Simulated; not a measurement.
# YSi: the cost of one run

Program: an electronic-structure code. Level of theory: DFT PBE, scalar-relativistic, plane waves, PAW. These are calculated values, not measurements.

## Step 1: Starting point

It takes space group P6_3/mmc (No. 194, hexagonal). Conventional cell: a = 3.789 Å, b = 3.789 Å, c = 5.863 Å, α = 90.00°, β = 90.00°, γ = 120.00°. Around Y (site symmetry -3m) lie 6 Si at 2.63 Å and 2 Y at 2.93 Å. Si (site symmetry -6m2) is surrounded by 6 Y at 2.63 Å.

Coordinates:

```
CELL_PARAMETERS angstrom
3.78859 0.00000 0.00000
-1.89429 3.28101 0.00000
0.00000 0.00000 5.86287
ATOMIC_POSITIONS crystal
Y 0.00000 0.00000 0.00000
Y 0.00000 0.00000 0.50000
Si 0.66667 0.33333 0.25000
Si 0.33333 0.66667 0.75000
```

Recipe of the guess: species swapped into a database cell of MnSe (P6_3/mmc, No. 194), with Y on the Mn sites and Si on the Se sites. Its size is a rough estimate.

## Step 2: Probe: one point on a coarse mesh

Contents of input.yaml:

```yaml
crystal:
  lattice:
    - [3.78858513, 0.0, 0.0]
    - [-1.89429257, 3.28101097, 0.0]
    - [0.0, 0.0, 5.86287123]
  atoms:
    - { symbol: "Y", position: [0.0, 0.0, 0.0] }
    - { symbol: "Y", position: [0.0, 0.0, 0.5] }
    - { symbol: Si, position: [0.66666667, 0.33333333, 0.25] }
    - { symbol: Si, position: [0.33333333, 0.66666667, 0.75] }
basis:
  ecutwfc: 420
kpoints:
  mp_grid: { grid: [6, 6, 4] }
hamiltonian:
  xc: pbe
scf:
  occupations: { method: gaussian, width: 0.1 }
  lower_state_search: "off"
output:
  forces: true
  stress: true
  eigenvalues: true
```

Run with:

```bash
$ dft run input.yaml --threads 1 --pin off --max-ram 2048MiB --backend cpu --events-out ev --progress --plain --runs-dir out
```

What time and memory should one allow on 1 thread of Arm Neoverse V1, shared host?

About 1.7 s, with a peak of 0.32 GiB.
